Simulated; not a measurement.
## LiTi: convergence with xc grid

Input of the first run (xc grid 1); the others differ in this setting and in those tied to it:

The input input.yaml:

```yaml
crystal:
  lattice:
    - [2.23557657, -1.32682973, 0.0]
    - [2.23557657, 1.32682973, 0.0]
    - [-0.9941912, 0.0, 4.48794627]
  atoms:
    - { symbol: Li, position: [0.335039, 0.327287, 0.266438] }
    - { symbol: Ti, position: [0.678526, 0.673804, 0.759928] }
hamiltonian:
  xc: pbe
  pseudopotentials: { kind: paw }
kpoints:
  mp_grid: { grid: [8, 8, 5] }
scf:
  occupations: { method: fermi_dirac, width: 0.1 }
output:
  forces: true
  stress: true
  eigenvalues: true
basis:
  xc_grid: 1
```

Potentials or basis: built-in PAW.

Launch:

```sh
$ dft run input.yaml --threads 2 --pin off --max-ram 5632MiB --backend cpu --events-out ev --progress --plain --runs-dir out
```

The cell isn't the ideal one: atoms moved at random, drawn with an rms of 0.05 Å.

The cell was built by a generator and needn't be a form met in nature.

Hardware: 2 threads of Arm Neoverse V1, on a shared host.

```
xc grid  energy less the tightest run, at zero smearing (meV/atom)  SCF cycles  CPU time (s)  peak memory (GiB)
      1                                                       0.00           7           4.6               0.34
      2                                                       0.00           7           4.8               0.34
      3                                                       0.00           7           4.7               0.35
      4                                                       0.00           7           4.9               0.37
      5                                                       0.00           7           5.5                0.4
```

Against the tightest run, the energy stays within 1 meV/atom from 1 on. The tightest run that finished is the yardstick and may itself not be fully converged.
